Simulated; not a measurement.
**HfSiSe: a short molecular-dynamics run**

Aim: set HfSiSe (a defect cell, 6 atoms, not relaxed) in motion for 40 steps of 1 fs under a Nosé-Hoover thermostat at 900 K, and see how temperature, energy and positions respond.

Method: DFT PBE, plane waves, PAW, scalar-relativistic, no spin polarisation.

**1. The starting structure**

The cell holds 6 atoms (Hf2Se2Si2): a = 3.699 Å, b = 3.553 Å, c = 8.249 Å, α = 91.36°, β = 92.09°, γ = 90.21°.

Coordinates:

```xyz
6
Lattice="3.6982 -0.0070 -0.0667 -0.0070 3.5523 -0.0425 -0.1529 -0.0973 8.2465" Properties=species:S:1:pos:R:3 pbc="T T T"
Hf    3.6029    1.8136    2.1060
Si    1.6830   -0.0672    6.1115
Si   -0.0867   -0.0616    8.1914
Hf    1.6409    1.6694    8.1680
Se    3.5964    1.7750    4.9847
Se    1.8442    0.0291    3.1012
```

**2. Dynamics**

input.yaml reads:

```yaml
crystal:
  lattice:
    - [3.698205, -0.006991, -0.066724]
    - [-0.006991, 3.552343, -0.042453]
    - [-0.152932, -0.097302, 8.246539]
  atoms:
    - { symbol: Hf, position: [0.986205, 0.51976, 0.26604] }
    - { symbol: Si, position: [0.485887, 0.002452, 0.745044] }
    - { symbol: Si, position: [0.017657, 0.009894, 0.993505] }
    - { symbol: Hf, position: [0.485872, 0.4982, 0.996968] }
    - { symbol: Se, position: [0.998881, 0.518495, 0.615207] }
    - { symbol: Se, position: [0.514434, 0.019619, 0.380326] }
  symmetry: { detect: false }
kpoints:
  mp_grid: { grid: [4, 4, 2] }
scf:
  occupations: { method: gaussian, width: 0.001 }
hamiltonian:
  pseudopotentials: { kind: paw }
  xc: pbe
basis:
  ecutwfc: 420
md:
  timestep: 1.0
  n_steps: 40
  ensemble: nvt_nose_hoover
  temperature: 900.0
  initial_velocities: maxwell_boltzmann
  seed: 320255
```

Started as:

```console
$ dft run input.yaml --threads 2 --pin off --max-ram 2560MiB --backend cpu --events-out ev --progress --plain --runs-dir out
```

Standard output (excerpt; [...] marks lines left out):

```text
Warning: RAYON_NUM_THREADS=2 ignored (pool sized by the plan → 2); use --threads N
[...]
Pseudopotentials: kind: paw
Pseudopotential: Hf, paw, valence charge 26, recommended cutoff 420 eV (normal), Hf.paw
Pseudopotential: Si, paw, valence charge 4, recommended cutoff 420 eV (normal), Si.paw
Pseudopotential: Se, paw, valence charge 16, recommended cutoff 420 eV (normal), Se.paw
Functional definition: PBE
[...]
Crystal: 6 atoms, lattice volume = 108.285 Å³
Basis set: ecut = 420 eV, 2113 PW (Γ), exchange–correlation on 50×48×120 points (8 copies of the dense FFT grid, shifted against one another)
Bands: 56, of which v1, the nominal top of the filled ones, is band 46 counted from 1 (45 counted from 0)
Symmetry: 1 space group operations
k-points: 20 of 32 (time reversal used)
[...]
SCF iter   1: F=—  HF=-43653.412330 eV  |F-HF|=—  |Δ(HF+E_count)|=         —  Δρ=6.23e-3  dr2=9.30e-2  ethr=1.77e-3  ⟨swp⟩=6.0  Hψ=3858  notcnv=0  defer=5
[...]
md step     0: t =     0.00 fs  T =   900.0 K  F+E_penalty+E_count = -43653.40203029 eV  E_kin = 0.581670 eV  conserved = -43652.82036030 eV  (10 SCF iters)
[...]
md step    10: t =    10.00 fs  T =   779.8 K  F+E_penalty+E_count = -43653.32417527 eV  E_kin = 0.504002 eV  conserved = -43652.82043053 eV  (10 SCF iters)
[...]
md step    20: t =    20.00 fs  T =   644.8 K  F+E_penalty+E_count = -43653.23531386 eV  E_kin = 0.416720 eV  conserved = -43652.82032063 eV  (11 SCF iters)
[...]
md step    30: t =    30.00 fs  T =   717.8 K  F+E_penalty+E_count = -43653.27872700 eV  E_kin = 0.463914 eV  conserved = -43652.82017993 eV  (8 SCF iters)
[...]
md step    39: t =    39.00 fs  T =  1172.6 K  F+E_penalty+E_count = -43653.56592268 eV  E_kin = 0.757874 eV  conserved = -43652.81995472 eV  (22 SCF iters)
[...]
md step    40: t =    40.00 fs  T =  1244.6 K  F+E_penalty+E_count = -43653.61193458 eV  E_kin = 0.804371 eV  conserved = -43652.82034845 eV  (8 SCF iters)
SCF converged after 8 iterations
Free energy (F): -43653.611935 eV
[...]
E sigma→0 (E₀):  -43653.611935 eV
Fermi energy:    15.395893 eV
[...]
--- Forces (eV/Å), atoms counted from 1 ---
  atom   1  Hf     1.06421827    -0.65816696     0.45182828
  atom   2  Si    -0.27180226     0.00217100    -1.53290622
  atom   3  Si     1.53867410     0.54986616     0.69637308
  atom   4  Hf    -1.55864098    -0.66217233    -1.29172533
  atom   5  Se     0.06649990     0.21840517     2.21685167
  atom   6  Se    -0.83894537     0.54989588    -0.54040790
[...]
--- MD trajectory: 40 steps, t = 0.0 → 40.0 fs ---
  final state: T = 1244.6 K   F+E_penalty+E_count = -43653.61193458 eV   E_kin = 0.804371 eV
  conserved energy: peak-to-peak 4.850e-4 eV (8.084e-5 eV/atom) over 40.0 fs
```

Run time: 3.2 min. Hardware: 2 threads of Intel Xeon Platinum 8375C at 2.90GHz (Ice Lake), shared host; peak memory 0.54 GiB.

**3. Frames and traces**

The trajectory, every 3 steps (energies from step 0); msd is the mean square displacement from the start, the centre of mass held:

| time (fs) | T (K) | potential energy change (meV/atom) | conserved energy change (meV/atom) | msd Si (Å²) | msd Se (Å²) | msd Hf (Å²) |
| --- | --- | --- | --- | --- | --- | --- |
| 0.0 | 900 | 0.0 | 0.00 | 0.000 | 0.000 | 0.000 |
| 3.0 | 858 | 4.6 | -0.01 | 0.001 | 0.000 | 0.000 |
| 6.0 | 823 | 8.3 | -0.01 | 0.002 | 0.001 | 0.000 |
| 9.0 | 791 | 11.8 | -0.01 | 0.005 | 0.003 | 0.000 |
| 12.0 | 756 | 15.6 | -0.01 | 0.008 | 0.005 | 0.001 |
| 15.0 | 714 | 20.1 | -0.01 | 0.012 | 0.007 | 0.001 |
| 18.0 | 671 | 24.9 | 0.00 | 0.017 | 0.010 | 0.001 |
| 21.0 | 635 | 28.9 | 0.01 | 0.021 | 0.013 | 0.002 |
| 24.0 | 624 | 30.2 | 0.02 | 0.026 | 0.016 | 0.003 |
| 27.0 | 650 | 27.6 | 0.03 | 0.030 | 0.019 | 0.003 |
| 30.0 | 718 | 20.6 | 0.03 | 0.034 | 0.021 | 0.004 |
| 33.0 | 829 | 8.9 | 0.03 | 0.039 | 0.024 | 0.005 |
| 36.0 | 981 | -7.2 | 0.01 | 0.044 | 0.026 | 0.007 |
| 39.0 | 1173 | -27.3 | 0.07 | 0.051 | 0.027 | 0.008 |
| 40.0 | 1245 | -35.0 | 0.00 | 0.054 | 0.028 | 0.009 |

time (fs), T (K) and a bar:
```
      0.0        900 #############
      2.0        871 ############
      3.0        858 ###########
      5.0        834 ##########
      7.0        813 #########
      9.0        791 ########
     10.0        780 ########
     12.0        756 ######
     14.0        729 #####
     16.0        700 ####
     17.0        685 ###
     19.0        657 ##
     21.0        635 #
     23.0        624 
     24.0        624 
     26.0        637 #
     28.0        668 ##
     30.0        718 #####
     31.0        750 ######
     33.0        829 ##########
     35.0        926 ###############
     37.0       1042 ####################
     38.0       1105 #######################
     40.0       1245 ##############################
```

**4. Positions and forces**

Extended XYZ, with forces in eV/Å:

```xyz
6
Lattice="3.698 -0.007 -0.067 -0.007 3.552 -0.042 -0.153 -0.097 8.247" Properties=species:S:1:pos:R:3:forces:R:3 pbc="T T T" time_fs=5.0 T=834 dE=0.0425
Hf    3.595    1.818    2.109    0.838   -0.195    1.583
Si    1.680   -0.078    6.153   -0.180   -0.160   -1.694
Si   -0.120   -0.060    8.195   -1.159   -0.479    0.842
Hf    1.646    1.673    8.162    0.709    0.334   -1.490
Se    3.602    1.770    4.951    0.313    0.330    1.058
Se    1.855    0.019    3.125   -0.522    0.170   -0.300
6
Lattice="3.698 -0.007 -0.067 -0.007 3.552 -0.042 -0.153 -0.097 8.247" Properties=species:S:1:pos:R:3:forces:R:3 pbc="T T T" time_fs=10.0 T=780 dE=0.0779
Hf    3.589    1.821    2.114    0.947   -0.271    1.660
Si    1.676   -0.091    6.180   -0.168   -0.135   -1.813
Si   -0.164   -0.062    8.205   -0.361   -0.383    0.800
Hf    1.653    1.678    8.154   -0.079    0.274   -1.221
Se    3.609    1.767    4.921    0.275    0.275    1.089
Se    1.865    0.009    3.148   -0.613    0.240   -0.514
6
Lattice="3.698 -0.007 -0.067 -0.007 3.552 -0.042 -0.153 -0.097 8.247" Properties=species:S:1:pos:R:3:forces:R:3 pbc="T T T" time_fs=15.0 T=714 dE=0.1207
Hf    3.584    1.825    2.121    1.047   -0.363    1.567
Si    1.671   -0.104    6.192   -0.207   -0.123   -1.895
Si   -0.210   -0.067    8.222    0.508   -0.226    0.726
Hf    1.659    1.683    8.145   -0.894    0.145   -1.027
Se    3.617    1.764    4.894    0.250    0.254    1.261
Se    1.873    0.001    3.169   -0.703    0.313   -0.632
6
Lattice="3.698 -0.007 -0.067 -0.007 3.552 -0.042 -0.153 -0.097 8.247" Properties=species:S:1:pos:R:3:forces:R:3 pbc="T T T" time_fs=20.0 T=645 dE=0.1667
Hf    3.580    1.828    2.131    1.113   -0.468    1.394
Si    1.663   -0.119    6.188   -0.252   -0.114   -1.903
Si   -0.252   -0.074    8.245    1.298   -0.038    0.638
Hf    1.664    1.688    8.134   -1.609   -0.054   -0.956
Se    3.626    1.762    4.871    0.225    0.269    1.477
Se    1.879   -0.007    3.189   -0.775    0.404   -0.650
6
Lattice="3.698 -0.007 -0.067 -0.007 3.552 -0.042 -0.153 -0.097 8.247" Properties=species:S:1:pos:R:3:forces:R:3 pbc="T T T" time_fs=25.0 T=629 dE=0.1788
Hf    3.578    1.830    2.142    1.159   -0.582    1.255
Si    1.654   -0.134    6.167   -0.331   -0.094   -1.927
Si   -0.283   -0.082    8.274    1.828    0.141    0.557
Hf    1.668    1.692    8.122   -2.054   -0.251   -1.015
Se    3.635    1.760    4.853    0.240    0.298    1.602
Se    1.882   -0.014    3.206   -0.841    0.488   -0.472
6
Lattice="3.698 -0.007 -0.067 -0.007 3.552 -0.042 -0.153 -0.097 8.247" Properties=species:S:1:pos:R:3:forces:R:3 pbc="T T T" time_fs=30.0 T=718 dE=0.1233
Hf    3.577    1.831    2.155    1.112   -0.597    1.087
Si    1.642   -0.151    6.129   -0.323   -0.068   -1.860
Si   -0.299   -0.089    8.308    1.969    0.311    0.488
Hf    1.668    1.697    8.108   -2.124   -0.449   -1.029
Se    3.645    1.760    4.839    0.213    0.292    1.834
Se    1.883   -0.019    3.222   -0.846    0.511   -0.519
6
Lattice="3.698 -0.007 -0.067 -0.007 3.552 -0.042 -0.153 -0.097 8.247" Properties=species:S:1:pos:R:3:forces:R:3 pbc="T T T" time_fs=35.0 T=926 dE=-0.0078
Hf    3.578    1.832    2.170    1.082   -0.652    0.725
Si    1.626   -0.168    6.076   -0.315   -0.033   -1.697
Si   -0.299   -0.092    8.346    1.830    0.494    0.554
Hf    1.665    1.701    8.093   -1.899   -0.602   -1.092
Se    3.656    1.760    4.831    0.161    0.260    2.073
Se    1.881   -0.023    3.237   -0.860    0.533   -0.563
6
Lattice="3.698 -0.007 -0.067 -0.007 3.552 -0.042 -0.153 -0.097 8.247" Properties=species:S:1:pos:R:3:forces:R:3 pbc="T T T" time_fs=40.0 T=1245 dE=-0.2099
Hf    3.580    1.832    2.186    1.064   -0.658    0.452
Si    1.608   -0.185    6.007   -0.272    0.002   -1.533
Si   -0.282   -0.092    8.389    1.539    0.550    0.696
Hf    1.660    1.704    8.076   -1.559   -0.662   -1.292
Se    3.667    1.762    4.830    0.067    0.218    2.217
Se    1.876   -0.025    3.250   -0.839    0.550   -0.540
```

**5. What came out**

```
                              quantity                            value
                                length                 40 steps of 1 fs
      temperature, first and last step                   900 and 1245 K
              temperature, second half   mean 803 K, from 624 to 1245 K
         potential energy, second half      +12 meV/atom from the start
largest change of the conserved energy                    0.07 meV/atom
 mean square displacement, second half  Si 0.035, Se 0.021, Hf 0.005 Å²
```

What this shows: Against a set 900 K the second half averages 803 K, going from 645 to 1245 K over that half. The conserved energy strays from its start by at most 0.07 meV/atom, under 0.1 % of the mean kinetic energy, which is good for a step of 1 fs. No atom gets farther than 0.28 Å from its start, with the drift of the whole removed, against a typical distance of 2.7 Å between sites at the start. Settings off the usual here: crystal.symmetry, magnetization, scf.occupations.method, scf.occupations.width; they were drawn at random, not all are sound, and the numbers needn't be the system's own. Averages from a run of 40 fs with 6 atoms are rough.
